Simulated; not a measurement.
# CaP2Pd2: the cost of one run

Method: DFT PBE, scalar-relativistic, plane waves, PAW.

1 further run of the same task is left out (it didn't finish).

## 1. Starting point

It takes space group I4/mmm (No. 139, tetragonal). The conventional cell has a = 4.155 Å, b = 4.155 Å, c = 9.671 Å, α = 90.00°, β = 90.00°, γ = 90.00°. Ca (site symmetry 4/mmm) is surrounded by 8 P at 3.13 Å and 8 Pd at 3.19 Å. P (site symmetry 4mm) is surrounded by 1 P at 2.16 Å and 4 Pd at 2.47 Å and 4 Ca at 3.13 Å. Pd (site symmetry -4m2) is surrounded by 4 P at 2.47 Å.

Coordinates:

```
Ca P Pd
1.0
    -2.07773    2.07773    4.83534
     2.07773   -2.07773    4.83534
     2.07773    2.07773   -4.83534
Ca P Pd
1 2 2
Direct
  0.00000 0.00000 0.00000
  0.61190 0.61190 0.00000
  0.38810 0.38810 0.00000
  0.75000 0.25000 0.50000
  0.25000 0.75000 0.50000
```

This is candidate A: structure listed in a database for this formula (I4/mmm, No. 139).

(A quick probe on a coarse mesh, which set the mesh and smearing, is not shown.)

## 3. The relaxation (candidate A)

Input file input.yaml:

```yaml
crystal:
  lattice:
    - [-2.0777256697, 2.0777256697, 4.8353414836]
    - [2.0777256697, -2.0777256697, 4.8353414836]
    - [2.0777256697, 2.0777256697, -4.8353414836]
  atoms:
    - { symbol: Ca, position: [0.0, 0.0, 0.0] }
    - { symbol: P, position: [0.61189868, 0.61189868, 0.0] }
    - { symbol: P, position: [0.38810132, 0.38810132, 0.0] }
    - { symbol: Pd, position: [0.75, 0.25, 0.5] }
    - { symbol: Pd, position: [0.25, 0.75, 0.5] }
basis:
  ecutwfc: 420
kpoints:
  mp_grid: { grid: [12, 12, 12] }
hamiltonian:
  xc: pbe
scf:
  occupations: { method: gaussian, width: 0.1 }
output:
  forces: true
  stress: true
  eigenvalues: true
relax:
  adjacent_minimum: "off"
  f_tol: 0.01
  max_steps: 80
  cell: { stress_tol: 0.05 }
```

Run with:

```
$ dft run input.yaml --threads 1 --pin off --max-ram 2560MiB --backend cpu --events-out ev --progress --plain --runs-dir out
```

**Question.** How long does this run take on 1 thread of Arm Neoverse V1, shared host, and how much memory does it need?

About 2.4 min, with a peak of 0.62 GiB.
